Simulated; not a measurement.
**Is this LiAlH4 structure a true minimum?**

The structure comes from a generated guess, relaxed at this level; another structure or a mixture of phases may lie lower.

Theory: DFT PBE, scalar-relativistic, plane waves, PAW. Settings: cutoff 420 eV, Γ-centred mesh 6×6×4 on the computed 12-atom cell, Gaussian smearing of 0.02 eV; no spin polarisation.

The cell below (12 atoms, space group P6_3mc (No. 186)) is relaxed within its symmetry.

```cif
data_structure
_symmetry_space_group_name_H-M 'P 1'
_symmetry_Int_Tables_number 1
_cell_length_a 5.5766
_cell_length_b 5.5766
_cell_length_c 9.1307
_cell_angle_alpha 90.000
_cell_angle_beta 90.000
_cell_angle_gamma 120.000
_cell_volume 245.91
loop_
_atom_site_label
_atom_site_type_symbol
_atom_site_fract_x
_atom_site_fract_y
_atom_site_fract_z
_atom_site_occupancy
Li1 Li 0.66667 0.33333 0.05372 1
Li2 Li 0.33333 0.66667 0.55372 1
Al1 Al 0.66667 0.33333 0.42820 1
Al2 Al 0.33333 0.66667 0.92820 1
H1 H 0.66667 0.33333 0.25093 1
H2 H 0.49129 0.98258 0.98717 1
H3 H 0.49129 0.50871 0.98717 1
H4 H 0.01742 0.50871 0.98717 1
H5 H 0.98258 0.49129 0.48717 1
H6 H 0.50871 0.49129 0.48717 1
H7 H 0.50871 0.01742 0.48717 1
H8 H 0.33333 0.66667 0.75092 1
```

For the test it was strained at random (σ = 1.5 % a component), the atoms were moved at random (σ = 0.15 Å), and all was relaxed again on a coarse 3×3×2 mesh (in the run’s order of axes) with 0.10 eV smearing, with no symmetry imposed.

**Question.** What happens?

**Answer.** It doesn't return. The energy falls by 6 meV/atom on that mesh, the volume changes by -13.7 %, and the end has space group P1 (No. 1) at a loose tolerance. Relaxed again on a 6×6×4 mesh with 0.02 eV smearing, the new structure lies 7 meV/atom below the first (mesh in the axes of the run's cell; the cell below is made exact in the group named). Space group P1 (No. 1), triclinic, a = 5.117 Å, b = 5.187 Å, c = 8.878 Å, α = 90.4°, β = 90.3°, γ = 119.3°. Li on its first site is surrounded by 4 H at 1.81–1.82 Å; around Li on its second site lie 4 H at 1.81–1.82 Å; Al on its first site is surrounded by 4 H at 1.62–1.63 Å; H on its first site is surrounded by 1 Al at 1.62 Å and 1 Li at 1.81 Å; 8 more sites not described.

```
Li Al H
1.0
     5.11740    0.00000    0.00000
    -2.53627    4.52417    0.00000
    -0.04626   -0.09226    8.87790
Li Al H
2 2 8
Direct
  0.31904 0.64864 0.05688
  0.68290 0.35319 0.55460
  0.34890 0.68228 0.42757
  0.65067 0.31756 0.92730
  0.24233 0.57347 0.25537
  0.98941 0.37507 0.95500
  0.41173 0.02515 0.01656
  0.62897 0.60199 0.99012
  0.64137 0.65016 0.47008
  0.43464 0.02643 0.44560
  0.07980 0.47600 0.54089
  0.57024 0.27006 0.74876
```

Wall-clock times with 12 atoms in the input, where recorded: PBE single point, 0.74 s; PBE cell relaxation (3 runs), 5.6 s to 2 min each. They ran on 4 threads of Arm Neoverse V2. Launch command: `dft run input.yaml --threads 4 --pin off --max-ram 8192MiB --backend cpu --events-out ev --progress --plain --runs-dir out`. The times give a sense of scale, and aren't a controlled comparison. The hosts were shared, so the times are rough. The program was a development build.
